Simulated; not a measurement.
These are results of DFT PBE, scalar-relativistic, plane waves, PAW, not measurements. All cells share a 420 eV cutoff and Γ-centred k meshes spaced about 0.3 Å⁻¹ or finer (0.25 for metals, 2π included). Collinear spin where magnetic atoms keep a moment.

Relaxed structures of CrB₃P₄, with energies over the first row. Coordination counts P atoms around B and Cr (those within 1.25 times the shortest such distance or 1.15 times the sum of covalent radii; a plus sign parts nearer from farther groups; a slash parts the counts of unlike sites).

| # | form | sites | V (Å³/atom) | coordination | ΔE (meV/atom) | moments |
| --- | --- | --- | --- | --- | --- | --- |
| 1 | P-43m | Cr 1a; B 3c; P 4e | 13.6 | Cr 4, B 4 | 0 | ferromagnetic moments up to 2.1 μB |
| 2 | I4/mmm | Cr 2a; B 4d, 2b; P 4c, 4e | 11.6 | Cr 6, B 2+4/6 | 631 | ferromagnetic moments up to 2.2 μB |

A further structure, relaxed alike (no moments):

```cif
data_structure
_symmetry_space_group_name_H-M 'P-43m'
_symmetry_Int_Tables_number 215
_cell_length_a 4.5723
_cell_length_b 4.5723
_cell_length_c 4.5723
_cell_angle_alpha 90.000
_cell_angle_beta 90.000
_cell_angle_gamma 90.000
_cell_volume 95.59
loop_
_atom_site_label
_atom_site_type_symbol
_atom_site_symmetry_multiplicity
_atom_site_Wyckoff_symbol
_atom_site_fract_x
_atom_site_fract_y
_atom_site_fract_z
_atom_site_occupancy
Cr1 Cr 1 a 0.00000 0.00000 0.00000 1
B1 B 3 d 0.50000 0.00000 0.00000 1
P1 P 4 e 0.27773 0.27773 0.27773 1
```

Question: Where does it fall in the ranking, and at what energy?

Answer: It falls between rows 1 and 2, 144 meV/atom above row 1, with space group P-43m (No. 215) and 11.9 Å³/atom. The shortest distance is 2.06 Å (B–P) in this cell and 2.02 Å (B–P) in row 1. Cr is surrounded by 4 P at 2.20 Å and 6 B at 2.29 Å; around B lie 4 P at 2.06 Å and 2 Cr at 2.29 Å; P is surrounded by 3 B at 2.06 Å and 1 Cr at 2.20 Å.

The magnetic state reached may not be the lowest. Trial moments fell under 0.15 μB along the way in P-43m; another start might hold them. With atoms moved at random, row 1 came back. Row 2 and the further cell had no clear such test and can be saddle points. Some structure types and database cells were kept out of the candidates from the start, so a known form may be missing.

Wall times, where recorded: PBE cell relaxation (4 runs, 8 atoms), 20 s to 2 min each on one thread; PBE phonon run, 4.2 min on 3 threads. They ran on Intel Xeon Platinum 8488C (Sapphire Rapids). Launch command of the longest: `dft run input.yaml --threads 3 --pin off --max-ram 7680MiB --backend cpu --events-out ev --progress --plain --runs-dir out`. Each time covers all that its run computed. The hosts were shared, so the times are rough. The program was a development build.
